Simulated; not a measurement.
**Cs2HfBr6: from the start to rest**

Aim: in Cs2HfBr6, a structure type of another compound, with these elements put in, relax cell and atoms, then read levels, charges and fields where it ends.

Method: DFT, r2SCAN, no spin polarisation, plane waves, PAW.

### Step 1. The structure

Symmetry: Fm-3m, No. 225, cubic system. Conventional cell: a = 10.948 Å, b = 10.948 Å, c = 10.948 Å, α = 90.00°, β = 90.00°, γ = 90.00°. Br (site symmetry 4mm) has 1 Hf at 2.67 Å as nearest neighbours. Hf (site symmetry m-3m) has 6 Br at 2.67 Å as nearest neighbours. Around Cs (site symmetry -43m) lie 12 Br at 3.87 Å.

Its coordinates follow in the input file.

The first density is read from a saved solution for the starting cell.

### Step 2. The relaxation

input.yaml

```yaml
crystal:
  lattice:
    - [0.0, 5.473977, 5.473977]
    - [5.473977, 0.0, 5.473977]
    - [5.473977, 5.473977, 0.0]
  atoms:
    - { symbol: Br, position: [0.7563, 0.2437, 0.2437] }
    - { symbol: Br, position: [0.2437, 0.7563, 0.2437] }
    - { symbol: Br, position: [0.2437, 0.7563, 0.7563] }
    - { symbol: Br, position: [0.7563, 0.2437, 0.7563] }
    - { symbol: Br, position: [0.2437, 0.2437, 0.7563] }
    - { symbol: Br, position: [0.7563, 0.7563, 0.2437] }
    - { symbol: Hf, position: [0.0, 0.0, 0.0] }
    - { symbol: Cs, position: [0.25, 0.25, 0.25] }
    - { symbol: Cs, position: [0.75, 0.75, 0.75] }
  symmetry: { tolerance: 0.0003 }
kpoints:
  mp_grid: { grid: [4, 4, 4], shift: [0, 0, 0] }
magnetization:
  spin_polarized: false
scf:
  occupations: { method: fermi_dirac }
  lower_state_search: "off"
hamiltonian:
  pseudopotentials: { kind: paw }
  xc: r2scan
basis:
  ecutwfc: 500
  fft_grid_basis: typed
relax:
  max_steps: 80
  cell: { p_target: 0.0 }
output:
  forces: true
  stress: true
  eigenvalues: true
  bader: true
  populations: true
  elf: true
  write_potential: true
  volumetric_format: npy
  dos:
    e_range: [-12, 8]
    de: 0.05
    projected: { site_lists: { Br: [Br], Cs: [Cs], Hf: [Hf] } }
checkpoint:
  read: saved_state
```

Launch:

```sh
dft run input.yaml --threads 2 --pin off --max-ram 3584MiB --backend cpu --events-out ev --progress --plain --runs-dir out
```

The log of the run, shortened:

```text
Warning: RAYON_NUM_THREADS=2 ignored (pool sized by the plan → 2); use --threads N
[...]
Pseudopotentials: kind: paw
Pseudopotential: Br, paw, valence charge 7, recommended cutoff 500 eV (meta_gga), Br.paw
Pseudopotential: Hf, paw, valence charge 26, recommended cutoff 500 eV (meta_gga), Hf.paw
Pseudopotential: Cs, paw, valence charge 9, recommended cutoff 500 eV (meta_gga), Cs.paw
Functional definition: r2SCAN
[...]
Crystal: 9 atoms, lattice volume = 328.049 Å³
Basis set: ecut = 500 eV, 8363 PW (Γ), exchange–correlation on 240×240×240 points (64 copies of the dense FFT grid, shifted against one another)
Bands: 52, of which v1, the nominal top of the filled ones, is band 43 counted from 1 (42 counted from 0)
Symmetry: 48 space group operations
Space group: Fm-3m (ITA 225), of the structure as read, at distance tolerance 2.1e-3 Å
k-points: 8 of 64
[...]
SCF iter   1: F=-43879.309653 eV  HF=-43879.310760 eV  |F-HF|=1.11e-3  |Δ(HF+E_count)|=         —  Δρ=3.96e-4  dr2=1.60e-3  dr2_τ=1.29e-4  ethr=4.06e-6  ⟨swp⟩=3.1  Hψ=2976  notcnv=0
[...]
relax step   1: F+E_penalty+E_count = -43879.31093879 eV  Δ(F+E_penalty+E_count) = +0.000e0 eV  max|allowed force component| = 5.461e-1 eV/Å  Δτ_max = 0.0000 Å  P = -1.143 GPa  Ω = 328.049 Å³  (6 SCF iters, dr2 threshold 1.00e-7 eV, accepted)
[...]
relax step   2: F+E_penalty+E_count = -43879.36883244 eV  Δ(F+E_penalty+E_count) = -5.789e-2 eV  max|allowed force component| = 3.338e-1 eV/Å  Δτ_max = 0.0847 Å  P = +0.718 GPa  Ω = 331.169 Å³  energy of the carried Pulay correction = -2.842e-4 eV  (7 SCF iters, dr2 threshold 9.00e-7 eV, accepted)
[...]
relax step   3: F+E_penalty+E_count = -43879.39571439 eV  Δ(F+E_penalty+E_count) = -2.688e-2 eV  max|allowed force component| = 2.630e-2 eV/Å  Δτ_max = 0.0317 Å  P = -0.056 GPa  Ω = 330.173 Å³  energy of the carried Pulay correction = -1.937e-4 eV  (6 SCF iters, dr2 threshold 9.00e-7 eV, accepted)
[...]
SCF iter   5: F=-43879.395885 eV  HF=-43879.395885 eV  |F-HF|=6.67e-9  |Δ(HF+E_count)|=   3.75e-8  Δρ=2.06e-6  dr2=2.27e-8  dr2_τ=9.55e-10  ethr=5.03e-11  ⟨swp⟩=9.9  Hψ=3400  notcnv=0
[...]
```

### Step 3. More of the same log

The log, continued, shortened:

```text
relax step   4: F+E_penalty+E_count = -43879.39588454 eV  Δ(F+E_penalty+E_count) = -1.702e-4 eV  max|allowed force component| = 1.099e-3 eV/Å  Δτ_max = 0.0023 Å  P = -0.002 GPa  Ω = 330.256 Å³  energy of the carried Pulay correction = -2.013e-4 eV  (5 SCF iters, dr2 threshold 4.32e-8 eV, accepted)
[...]
relax step   5: F+E_penalty+E_count = -43879.39604853 eV  Δ(F+E_penalty+E_count) = -1.640e-4 eV  max|allowed force component| = 1.110e-3 eV/Å  Δτ_max = 0.0000 Å  P = -0.002 GPa  Ω = 330.256 Å³  stress off target by 1.73e-3 GPa  SCF on the basis re-selected at this cell (its energy is not [...]
SCF converged after 6 iterations
Free energy (F): -43879.396049 eV
[...]
E sigma→0 (E₀):  -43879.396049 eV
Entropy (-TS):   -0.000000 eV (-0.000 meV/atom)
Fermi energy:    4.423575 eV
[...]
--- Forces (eV/Å), atoms counted from 1 ---
  atom   1  Br    -0.00111001    -0.00000000     0.00000000
[...]
    - { symbol: Hf, position: [4.841584057051735e-19, 9.154995307879642e-19, -3.4331232404548687e-19] }
    - { symbol: Cs, position: [0.25, 0.25, 0.25] }
    - { symbol: Cs, position: [0.7500000000000002, 0.7500000000000002, 0.7500000000000002] }
--- Löwdin populations: 9 sites ---
  site symbol       q [e]
     0     Br      7.3408
     1     Br      7.3408
     2     Br      7.3408
     3     Br      7.3408
     4     Br      7.3408
     5     Br      7.3408
     6     Hf     25.1490
     7     Cs      8.2703
     8     Cs      8.2703
  spilling = 0.003088 (of n_electrons = 86.000000)
--- Bader charges: 9 sites ---
  site symbol  charge [e]  shift [e]
     0     Br     -0.6799     0.0001
     1     Br     -0.6799     0.0001
     2     Br     -0.6799     0.0001
     3     Br     -0.6799     0.0001
     4     Br     -0.6799     0.0001
     5     Br     -0.6799     0.0001
     6     Hf      2.3345     0.0004
     7     Cs      0.8724     0.0000
     8     Cs      0.8724     0.0000
  estimated error of the sums over rays = 5.1e-4 e
```

It took 3 min on 2 threads of Intel Xeon Platinum 8175M at 2.50GHz (Skylake/Cascade Lake), shared host; peak memory 1.7 GiB.

The steps of the relaxation:

```csv
step,energy from step 1 (eV/cell),largest force component (eV/Å),pressure (GPa),volume (Å³)
1,0.0000,0.5461,-1.14,328.05
2,-0.0579,0.3338,0.72,331.17
3,-0.0848,0.0263,-0.06,330.17
4,-0.0849,0.0011,0.00,330.26
5,-0.0851,0.0011,0.00,330.26
```

Step 1 is the start. Step 5 repeats the geometry before on a plane-wave basis chosen anew for that cell, so the energy can jump there without any move; the table keeps such jumps.

| input's cell | before | after | change |
| --- | --- | --- | --- |
| a (Å) | 7.741 | 7.759 | +0.2 % |
| b (Å) | 7.741 | 7.759 | +0.2 % |
| c (Å) | 7.741 | 7.759 | +0.2 % |
| volume (Å³/atom) | 36.45 | 36.70 | +0.7 % |

The largest move, 0.06 Å, apart from the change of the cell, is shared by several atoms, Br1 among them.

### Step 4. Total and projected density of states

Counts of states in windows (eV from the Fermi level; tetrahedra), total and projected:

```csv
from,to,total,Br p,Cs p,Hf d
-5.5,-5.0,1.94,1.49,0.00,0.01
-5.0,-4.5,0.07,0.05,0.00,0.00
-4.5,-4.0,4.83,3.76,0.02,0.85
-4.0,-3.5,10.82,9.28,0.14,1.16
-3.5,-3.0,0.33,0.32,0.00,0.00
-3.0,-2.5,7.32,7.10,0.04,0.03
-2.5,-2.0,8.97,8.80,0.03,0.03
-2.0,-1.5,1.71,1.70,0.00,0.00
-1.5,-1.0,0.00,0.00,0.00,0.00
-1.0,-0.5,0.00,0.00,0.00,0.00
-0.5,0.0,0.00,0.00,0.00,0.00
0.0,0.5,0.00,0.00,0.00,0.00
0.5,1.0,0.00,0.00,0.00,0.00
1.0,1.5,0.00,0.00,0.00,0.00
1.5,2.0,1.12,0.16,0.00,0.86
2.0,2.5,4.88,0.88,0.00,3.72
2.5,3.0,0.00,0.00,0.00,0.00
```

On the mesh the valence top lies at -1.84 eV and the conduction bottom at 1.84 eV on this scale.

### Step 5. Atomic charges

Gathered by element (positive charge: electrons given up): Löwdin charges also hold the electrons that the projection spills.

```csv
element,atoms,Bader charge (e),Bader volume (Å³),Löwdin charge (e)
Br,6,-0.68,39.6,-0.34
Hf,1,+2.33,12.4,+0.85
Cs,2,+0.87,39.2,+0.73
```

The Löwdin projection spills 0.3 % of the electrons and depends on the orbitals chosen; where it disagrees with Bader's partition, neither is an observable.

### Step 6. Real-space fields

Maps in the plane spanned by b and c at height 0.239 along a (axes of the input's cell), one cell: b runs left to right (24 points from zero), c bottom to top (24 points), 60° apart. Near the nuclei they are pseudo-fields.

Valence density. Ten steps from '0' (0.00 e/Å³) to '9' (1.20 e/Å³), finer at the low end (step k begins (100^(k/10) - 1)/99 of the way up):
```
456665432222345666554444
567887653212346788765444
568999875322357899987544
568999997532347999998754
468997899742246898699865
457997489853235799569975
445799899864223689989986
434579999864222468999986
433457888864311246789876
422234667654211123567765
322223445443221122344544
333333333332222322223333
345665432222234444322222
356788753212345666543212
357999986422346888875322
357999998632357899997532
347997799853346899899753
346898079974346898489864
334799879985334799779975
423579999986323579999986
432357899976322457999986
432234677765322345788876
433323445554322334566665
444443333333334444445554
```

ELF. Ten even steps from '0' (0.00) to '9' (0.90):
```
136787410000037876420000
268999973000168999873000
379999998300279999998400
279953799720069984489830
168930069960048980018972
038970009982017993004984
105896118985003899304996
301799989996100589988997
400279999986200158999998
300026899874100003789987
000000267751000000146763
001110001210001210000210
015776200000014665200000
158999961000157898862000
179999998300278999997300
079986799810179998999830
049970059960069981069971
018991007992028991007994
104997106996006996003997
300699978997102799735998
400069999997100278999997
200004899985100015889986
100000147751000000367763
012431000110003431012321
```

Atoms within 0.2 Å of the plane, in fractions of b and c: Br at (0.76, 0.24), Br at (0.76, 0.76), Br at (0.24, 0.76), Cs at (0.25, 0.25).

Along short contacts, where the density is least:

```csv
contact,length (Å),minimum at (fraction),density (e/Å³),ELF
Cs8–Br1,3.881,0.50,0.041,0.03
```

### Step 7. What came out

| quantity | value |
| --- | --- |
| moves | 3 |
| energy gained | 9.4 meV/atom |
| largest move | 0.06 Å (Br) |
| space group (0.01 Å), before / after | Fm-3m / Fm-3m |
| cell | a = 7.759 Å, b = 7.759 Å, c = 7.759 Å, α = 60.00°, β = 60.00°, γ = 60.00° |
| volume | 36.70 Å³/atom (+0.7 %) |
| pressure at the end | 0.00 GPa |
| formation energy (elements from separate runs) | -1.93 eV/atom |
| gap (mesh) | 3.68 eV, indirect |
| least direct gap | 3.70 eV |
| Bader charges | Br -0.68, Hf +2.33, Cs +0.87 e |

The volume grew by 0.7 %, and the largest move of an atom is 0.06 Å apart from the change of the cell; the energy fell by 9.4 meV per atom. With 48 symmetry operations imposed, the end may be a saddle point towards distortions that break them. The levels show a gap of 3.68 eV, with the least direct gap at 3.70 eV; within 0.7 eV of the edges the states project mainly on Br p (98 %) below and Hf d (76 %) and Br p (17 %) above. Gaps from semilocal functionals tend to lie below the measured ones. By Bader's partition Hf gives up most (+2.33 e) and Br takes most (-0.68 e). Against the elements' reference phases (solid Br2 (Cmce), Hf hcp, Cs bcc; separate runs with the same functional) the formation energy is -1.93 eV per atom, a bound cell by that test.
